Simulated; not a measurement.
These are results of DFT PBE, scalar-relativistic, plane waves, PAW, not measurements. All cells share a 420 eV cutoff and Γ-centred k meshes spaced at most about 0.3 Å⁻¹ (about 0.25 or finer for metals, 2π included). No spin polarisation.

Temperature and zero-point effects are left out.

Two relaxed structures of Be₂SeO₂:

A.

Space group R3m:H (No. 160). a = 2.702 Å, b = 2.702 Å, c = 36.636 Å, α = 90.00°, β = 90.00°, γ = 120.00°
```
atom  site  symmetry       x       y       z
  Be    3a        3m  0.6667  0.3333  0.3173
  Be    3a        3m  0.6667  0.3333  0.0827
  Se    3a        3m  0.0000  0.0000  0.2000
   O    3a        3m  0.3333  0.6667  0.3173
   O    3a        3m  0.3333  0.6667  0.0827
```

B.

Space group P-6m2 (No. 187). a = 2.701 Å, b = 2.701 Å, c = 12.752 Å, α = 90.00°, β = 90.00°, γ = 120.00°
| atom | site | symmetry | x | y | z |
| --- | --- | --- | --- | --- | --- |
| Be | 2g | 3m. | 0.0000 | 0.0000 | 0.3265 |
| Se | 1a | -6m2 | 0.0000 | 0.0000 | 0.0000 |
| O | 2h | 3m. | 0.3333 | 0.6667 | 0.6734 |

Problem. Which is lower in energy, and by how much?

Solution. They are level within the accuracy (under 1 meV/atom apart). A has space group R3m (No. 160), 15.4 Å³/atom and no gap on its mesh; B has space group P-6m2 (No. 187), 16.1 Å³/atom and no gap. In A, around Be on its first site lie 3 O at 1.56 Å; around Se lie 6 Se at 2.70 Å; O on its first site has 3 Be at 1.56 Å; 2 more sites not described. In B, around Be lie 3 O at 1.56 Å; Se has 6 Se at 2.70 Å; O has 3 Be at 1.56 Å. Both come from invented guesses.

The k mesh leaves some 4 meV/atom of noise in the energy of each metallic cell. No dispersion correction is applied, so the spacing and binding between layers, chains or molecules are poorly described (R3m, P-6m2), and this can change margins and order among such cells. Cells relaxed within their symmetry can be saddle points.
